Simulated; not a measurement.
All numbers below come from DFT PBE, scalar-relativistic, plane waves, PAW, and for the lanthanide a 4f-in-core norm-conserving potential. All cells share a 690 eV cutoff and Γ-centred k meshes spaced at most about 0.3 Å⁻¹ (about 0.25 or finer for metals, 2π included). No spin polarisation.

Temperature and zero-point effects are left out.

Problem. Which of these relaxed structures of HoO₃ is the lowest in energy?
A.

```xyz
4
Lattice="3.3219 0.0000 0.0000 0.0000 3.3219 0.0000 0.0000 0.0000 4.3580" Properties=species:S:1:pos:R:3 pbc="T T T"
Ho    0.0000    0.0000    2.1790
O     1.6610    1.6610    0.0000
O     0.0000    0.0000    0.0000
O     1.6610    1.6610    2.1790
```

B.

```xyz
4
Lattice="4.4120 0.0000 0.0000 0.0000 4.4120 0.0000 0.0000 0.0000 4.4120" Properties=species:S:1:pos:R:3 pbc="T T T"
Ho    2.2060    2.2060    2.2060
O     2.2060    2.2060    0.0000
O     0.0000    2.2060    2.2060
O     2.2060    0.0000    2.2060
```

C.

```xyz
4
Lattice="3.9661 0.0000 0.0000 -1.9831 3.4347 0.0000 0.0000 0.0000 4.3516" Properties=species:S:1:pos:R:3 pbc="T T T"
Ho    0.0000    0.0000    2.1758
O     0.0000    0.0000    0.0000
O     1.9831    1.1449    2.9155
O     1.9831    1.1449    1.4361
```

Solution. C. The next of these, A, lies 293 meV/atom higher. Forms: C P-6m2; A P4/mmm; B ReO3 type, Pm-3m. Counting O atoms around Ho (those within 1.25 times the shortest such distance or 1.15 times the sum of covalent radii, 1.27 where that leaves under three; a plus sign parts nearer from farther groups): C has Ho 2+6; A has Ho 6; B has Ho 6. C holds O–O pairs (shortest 1.48 Å, as in peroxide) (bonds between like non-metal atoms; other contacts aren't counted). All come from invented guesses.

In P-6m2, P4/mmm, Pm-3m an odd number of valence electrons (the lanthanide is held trivalent, its 4f shell in the core) allows no gap without spin; another valence of the lanthanide, a larger cell or a magnetic state could open one. A magnetic state wasn't ruled out in cells without spin, among them P-6m2, P4/mmm, Pm-3m. Cells relaxed within their symmetry can be saddle points. Some structure types and database cells were kept out of the candidates from the start, so a known form may be missing.

The lanthanide is trivalent by construction, without f bands, f moments or other valences.
